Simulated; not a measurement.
The elements of this relaxed trial crystal are hidden behind letters.

```
lattice vectors (Å)
   3.4931    0.0000    0.0000
  -1.7466    3.0251    0.0000
   0.0000    0.0000   16.1141
fractional positions
X 0.6667 0.3333 0.4118
X 0.6667 0.3333 0.5882
X 0.3333 0.6667 0.7994
X 0.3333 0.6667 0.2006
Z 0.6667 0.3333 0.0000
Q 0.3333 0.6667 0.5000
```

Theory: DFT PBE, scalar-relativistic, plane waves, PAW, and for the lanthanide a 4f-in-core norm-conserving potential. Cutoff 660 eV, Γ-centred 2×10×10 mesh (6-atom cell), Gaussian smearing of 0.10 eV, no spin polarisation.

| Quantity | Value |
| --- | --- |
| Space group | P-6m2 (No. 187) |
| Conventional cell | a = 3.493 Å, c = 16.114 Å |
| Volume per atom | 28.38 Å³ |
| Density | 2.46 g/cm³ |
| Energy over the elements | −0.76 eV/atom |
| Gap on the 2×10×10 mesh of the 6-atom cell | 0 eV (a metal) |

Energies are uncorrected and count from the elements' standard states at the same level.

Question: X is an s-block element of period 3, Z is a lanthanide and Q is a p-block element of period 2. Which elements are they?

Answer: X = Na, Z = Pr, Q = F, so the formula is Na4PrF. Density times volume gives a mean mass of 2.46 × 28.38/1.6605 = 42.0 u per atom, and this set has 42.0 u. Na on its first site is surrounded by 3 F at 2.47 Å, 1 Na at 2.84 Å, 6 Na at 3.49 Å and 3 Na at 3.96 Å; Pr has 6 Pr at 3.49 Å and 6 Na at 3.81 Å; F is surrounded by 6 Na at 2.47 Å; 1 more site not described. Other sets within the hints have nearly the same mass, so mass alone doesn't settle it; this one was computed.

The end has Amm2 (No. 38) at a tolerance of 0.01 Å; the cell shown is made exact in the group found at 0.05 Å. A structure relaxed within its symmetry needn't be a true minimum. Another cell of the same search, in R-3m, lies 21 meV/atom lower, so this cell isn't the stable form at this level.

The lanthanide is trivalent by construction, without f bands, f moments or other valences. The reference runs of the other elements, and any phases without the lanthanide, used 420 eV, which shifts energies against them by under 10 meV/atom. The lanthanide's reference is the lowest of its hcp, dhcp and fcc cells.

Time and hardware: 5 of the runs behind this (inputs of 6 atoms; 1 unconverged or failed) lasted 3.4 to 11 min of wall time each (median 4.4 min), on one thread of Arm Neoverse V1. Launch command: `dft run input.yaml --threads 1 --pin off --max-ram 2816MiB --backend cpu --events-out ev --progress --plain --runs-dir out`. The hosts were shared, and the program was a development build.
